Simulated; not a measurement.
**Structures of Mo₃Ir: which is lowest?**

Plane-wave DFT with scalar-relativistic PAW potentials, cutoff 420 eV, Γ-centred meshes chosen by cell and gap, Gaussian smearing with energies taken to zero width. Every cell was relaxed (cell and atoms) in a run of its own, within the symmetry of its start. Functional: PBE.

Relaxed structures (starts from databases or built by putting these elements on another compound's sites):
A. P6_3/mmc, 8 atoms in the computed cell, a = 4.386 Å, c = 7.919 Å; sites (symmetry × multiplicity) Mo -6m2 × 2 + 3m. × 4, Ir -6m2 × 2; start: built
B. I4/mmm, 4 atoms in the computed cell, a = 3.921 Å, c = 8.063 Å; sites (symmetry × multiplicity) Mo -4m2 × 4 + 4/mmm × 2, Ir 4/mmm × 2; start: built
C. P6_3/mmc, 8 atoms in the computed cell, a = 5.649 Å, c = 4.478 Å; sites (symmetry × multiplicity) Mo mm2 × 6, Ir -6m2 × 2; start: built
D. Pm-3m, 4 atoms in the computed cell, a = 3.954 Å; sites (symmetry × multiplicity) Mo 4/mm.m × 3, Ir m-3m × 1; start: built

Task: Rank them by energy. Could pressure change the order?

Result:
```tsv
structure	group	E − E(lowest) (meV/atom)	V (Å³/atom)	gap on mesh (eV)
D	Pm-3m	0.0	15.45	0.00
B	I4/mmm	40	15.49	0.00
C	P6_3/mmc	50	15.47	0.00
A	P6_3/mmc	255	16.49	0.00
```

D is lowest, 40 meV/atom under B. The two lowest differ in volume by under 3 %, too little for a first-order estimate of what pressure does to that pair (other pairs aren't weighed here); with rigid cells even 3 % in favour of the higher one would need about 14 GPa. Other structures may lie lower than all of these, and vibrations aren't counted.

Spin-orbit coupling is left out, which matters for the bands of heavy elements.

Cost: 4 timed runs behind this (PBE cell relaxation; inputs of 4 to 8 atoms) needed 30 s to 5.6 min of wall time each, on one thread of Arm Neoverse V1 or Intel Xeon Platinum 8488C (Sapphire Rapids). Launch command: `dft run input.yaml --threads 1 --pin off --max-ram 2560MiB --backend cpu --events-out ev --progress --plain --runs-dir out`. The hosts were shared, so the times are rough. The program was a development build.
